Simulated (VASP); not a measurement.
# NbN: relaxation of the atoms with PBEsol

The system is NbN, a slab with vacuum.

```
Nb N
1.0
     3.09536    0.00000    0.00000
     0.00000    3.09536    0.00000
     0.00000    0.00000   24.94375
Nb N
6 6
Cartesian
  0.0000 0.0000 7.0000
  1.5477 1.5477 9.1887
  3.0954 3.0954 11.3775
  1.5477 1.5477 13.5663
  3.0954 3.0954 15.7550
  1.5477 1.5477 17.9438
  1.5477 1.5477 7.0000
  0.0000 3.0954 9.1887
  1.5477 1.5477 11.3775
  0.0000 3.0954 13.5663
  1.5477 1.5477 15.7550
  0.0000 0.0000 17.9438
```

The cell was built by a generator and needn't be a form met in nature.

| Property | Result |
| --- | --- |
| Program | VASP 6.6.1 |
| Task | relaxation of the atoms |
| Functional | PBEsol |
| Potentials or basis | VASP PAW PBE potentials, release 64 (Nb_sv, N) |
| Cutoff | 520 eV |
| k mesh | 12 × 12 × 1 |
| Occupations | methfessel-paxton, width 0.1 eV |
| Spin | no spin polarisation |
| Dipole correction | yes |
| Further INCAR settings | ALGO = Normal; EDIFF = 1e-06; IBRION = 2; EDIFFG = -0.01; NSW = 90 |

```json
{
 "Energy gained by relaxing": "79.5 meV/atom",
 "Ionic steps": "24",
 "Largest force after relaxing": "0.007 eV/Å",
 "Band gap on the k mesh": "none (metal or under the smearing width)"
}
```

Forces on the atoms (eV/Å):
```
Nb   0.000  0.000 -0.007
Nb   0.000  0.000 -0.003
Nb   0.000  0.000 -0.003
Nb   0.000  0.000  0.003
Nb   0.000  0.000  0.003
Nb   0.000  0.000  0.007
N    0.000  0.000 -0.002
N    0.000  0.000  0.003
N    0.000  0.000  0.003
N    0.000  0.000 -0.003
N    0.000  0.000 -0.003
N    0.000  0.000  0.002
```

The path:
```tsv
step	energy change (eV)	largest force (eV/Å)	pressure (GPa)
1	0.0000	2.5523	-3.83
2	-0.6340	0.8670	-2.51
3	-0.6409	1.0964	-2.30
4	-0.7996	0.5940	-2.86
5	-0.8661	0.5239	-3.39
6	-0.9215	0.2640	-3.69
7	-0.9268	0.2935	-3.78
8	-0.9423	0.2274	-3.70
9	-0.9424	0.2463	-3.69
10	-0.9477	0.1497	-3.96
11	-0.9478	0.1565	-3.97
12	-0.9513	0.1025	-4.12
13	-0.9517	0.0929	-4.20
14	-0.9536	0.0505	-4.48
15	-0.9536	0.0561	-4.51
16	-0.9542	0.0147	-4.56
17	-0.9542	0.0195	-4.57
18	-0.9542	0.0210	-4.58
19	-0.9542	0.0188	-4.58
20	-0.9542	0.0187	-4.57
21	-0.9543	0.0124	-4.59
22	-0.9543	0.0118	-4.59
23	-0.9543	0.0114	-4.59
24	-0.9543	0.0067	-4.58
```

Final structure:
```
Nb N
1.0
     3.09536    0.00000    0.00000
     0.00000    3.09536    0.00000
     0.00000    0.00000   24.94375
Nb N
6 6
Direct
  0.00000 0.00000 0.28530
  0.50000 0.50000 0.36329
  0.00000 0.00000 0.46009
  0.50000 0.50000 0.53991
  0.00000 0.00000 0.63671
  0.50000 0.50000 0.71470
  0.50000 0.50000 0.27188
  0.00000 0.00000 0.36948
  0.50000 0.50000 0.45187
  0.00000 0.00000 0.54813
  0.50000 0.50000 0.63052
  0.00000 0.00000 0.72812
```

Levels at points of the mesh, in eV from the Fermi level:
| k point | band 51 | band 52 | band 53 | band 54 | band 55 | band 56 | band 57 | band 58 |
| --- | --- | --- | --- | --- | --- | --- | --- | --- |
| (0.00, 0.00, 0.00) | -2.79 | -2.79 | -2.19 | -1.88 | -1.54 | -1.54 | -0.62 | -0.62 |
| (0.50, 0.00, 0.00) | 0.54 | 0.54 | 0.85 | 0.85 | 1.12 | 1.12 | 1.41 | 1.41 |
| (0.50, 0.50, 0.00) | -2.79 | -2.79 | -1.81 | -1.81 | 1.68 | 1.68 | 2.09 | 2.09 |

It took 17 min on 4 MPI ranks on Intel(R) Xeon(R) 6975P-C (Granite Rapids), on a shared host, peak memory 0.55 GiB a rank.

Caveat: the PAW data sets were made with another functional, which shifts forces and pressure a little.
